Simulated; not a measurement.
Suppose CrF₂ takes space group P4/mmm (No. 123), with Cr on 1a; F on 1b and 1c. The guess for CrF₂ was made by a generator: ordered vacancies on the cation sites of rock salt (occupants of the shared sites, in ratio, Cr: 1, vacant: 1).

Theory: DFT PBE, scalar-relativistic, plane waves, PAW. Cutoff 420 eV, Γ-centred mesh, Gaussian smearing, collinear spin.

Energies over the elements count from the elements' standard structures at the same level (F₂ as a molecule), with no fitted energy shifts.

Question: Predict the relaxed structure.

Answer:

Space group P4/mmm (No. 123). a = 3.181 Å, b = 3.181 Å, c = 3.894 Å, α = 90.00°, β = 90.00°, γ = 90.00°
| atom | site | symmetry | x | y | z |
| --- | --- | --- | --- | --- | --- |
| Cr | 1a | 4/mmm | 0.0000 | 0.0000 | 0.0000 |
| F | 1b | 4/mmm | 0.0000 | 0.0000 | 0.5000 |
| F | 1c | 4/mmm | 0.5000 | 0.5000 | 0.0000 |

Around Cr lie 2 F at 1.95 Å and 4 F at 2.25 Å; F on its first site has 2 Cr at 1.95 Å; F on its second site is surrounded by 4 Cr at 2.25 Å. Another local minimum with the same sites may exist.

Question: Where does its energy lie, and is it a metal?

Answer: The energy over the elements is −2.06 eV/atom and the gap on the 14×14×12 mesh of the 3-atom cell is 0 eV (a metal). The net moment per atom is 1.33 μB and the moment by site is Cr 3.0 μB. It lies below the elements, which doesn't yet make it stable against other compounds or structures.

The last run used collinear spin and Gaussian smearing of 0.10 eV. In such compounds of Cr a zero gap at this level may well be an artefact, since no Hubbard U is applied. The magnetic state reached may not be the lowest. A structure relaxed within its symmetry needn't be a true minimum. Site moments count only spheres around the atoms; the net moment includes the space between them.

Wall-clock times with 3 atoms in the input, where recorded: PBE single point, 4.5 s; PBE cell relaxation (2 runs), 29 s to 1.8 min each. They ran on one thread of Arm Neoverse V1. Launch command: `dft run input.yaml --threads 1 --pin off --max-ram 2048MiB --backend cpu --events-out ev --progress --plain --runs-dir out`. This isn't a like-for-like benchmark. The hosts were shared with other jobs. The program was a development build.
